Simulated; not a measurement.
## RaSi₂ (AlB2-type structure)

The computed numbers are results of PBE, scalar-relativistic (no spin polarisation) in a plane-wave PAW code at 600 eV, 7×7×5 k-mesh, Gaussian smearing of 0.05 eV. The datasets are the program's generated set soft_2.

```xyz
6
Lattice="8.4242 0.0000 0.0000 -2.1061 3.6478 0.0000 0.0000 0.0000 5.2925" Properties=species:S:1:pos:R:3 pbc="T T T"
Ra    0.0000    0.0000    0.0000
Si    0.0000    2.4319    2.6463
Si    2.1061    1.2159    2.6463
Ra    4.2121    0.0000    0.0000
Si    4.2121    2.4319    2.6463
Si    6.3182    1.2159    2.6463
```

The structure was built from a prototype; whether the compound forms in it isn't claimed.

The cell above (space group P6/mmm at a tolerance of 0.05 Å) comes from a relaxation within its symmetry on a finer mesh. All atoms were then moved at random (spread 0.05 Å) and the cell was relaxed without symmetry at fixed volume.

**Question.** Is the structure a local minimum under this test?

**Answer.** It doesn't stay. The energy falls by 7.1 meV/atom and the symmetry goes from P6/mmm to Pmmn (No. 59, tolerance 0.05 Å). It stays metallic.

The relaxed cell:

```
CELL_PARAMETERS angstrom
8.39708 0.05423 0.00087
-2.07579 3.59034 -0.00003
0.00055 0.00027 5.37456
ATOMIC_POSITIONS crystal
Ra 0.99852 0.99313 0.98904
Si 0.16622 0.66063 0.46031
Si 0.33093 0.32570 0.54451
Ra 0.49851 0.99311 0.01566
Si 0.66607 0.66054 0.54453
Si 0.83101 0.32575 0.46027
```

Conventional cell at that tolerance: a = 4.15 Å, b = 7.30 Å, c = 5.37 Å, α = 90.00°, β = 90.00°, γ = 90.00°.

(step (a selection, trial steps included), E − E(end) (meV/atom)): (1, 19.1), (2, 8.8), (3, 3.9), (4, 2.1), (5, 12.4), (6, 0.1), (7, 0.0), (8, 0.0)

These numbers lack spin–orbit coupling. The k-mesh is coarse, so small energy differences aren't converged.

Wall time of the runs with 6 atoms in the input, where recorded: PBE single point, 17 s; PBE fixed-volume relaxation, 7.5 min. They ran on 2 threads of Intel Xeon Platinum 8259CL (Skylake/Cascade Lake). Launch command: `dft run input.yaml --threads 2 --pin off --max-ram 3072MiB --backend cpu --events-out ev --progress --plain --runs-dir out`. Each time covers all that its run computed. The hosts were shared, so the times are rough. The program was a development build.
